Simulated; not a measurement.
**Cd, bcc: geometry optimisation**

These are results of DFT, PBE, plane waves (420 eV) with PAW, scalar-relativistic, not measurements.

k-point mesh 13×13×13, Fermi-Dirac smearing 0.1 eV, no spin polarisation. Cell and atoms relax.

Starting structure:

```yaml
crystal:
  lattice:
    - [-1.7540139848, 1.7540139848, 1.7540139848]
    - [1.7540139848, -1.7540139848, 1.7540139848]
    - [1.7540139848, 1.7540139848, -1.7540139848]
  atoms:
    - { symbol: Cd, position: [0.0, 0.0, 0.0] }
hamiltonian:
  xc: pbe
  pseudopotentials:
    kind: paw
    paw:
      Cd: "pseudopotentials/Cd.paw"
basis:
  ecutwfc: 420
  fft_grid_basis: typed
kpoints:
  mp_grid: { grid: [13, 13, 13], shift: [0, 0, 0] }
magnetization:
  spin_polarized: false
scf:
  occupations: { method: fermi_dirac, width: 0.1 }
relax:
  max_steps: 60
  f_tol: 0.01
  cell: {}
```

Problem. What cell does the relaxation end in?

Solution. Im-3m with a = 3.602 Å; 23.36 Å³ per atom against 21.59 at the start (8.2 %).

Problem. How much energy does the relaxation gain?

Solution. 19.4 meV per atom.

Cost: the PBE relaxation behind this took 9.4 s of wall time on one thread (processor not recorded). The program was a development build.
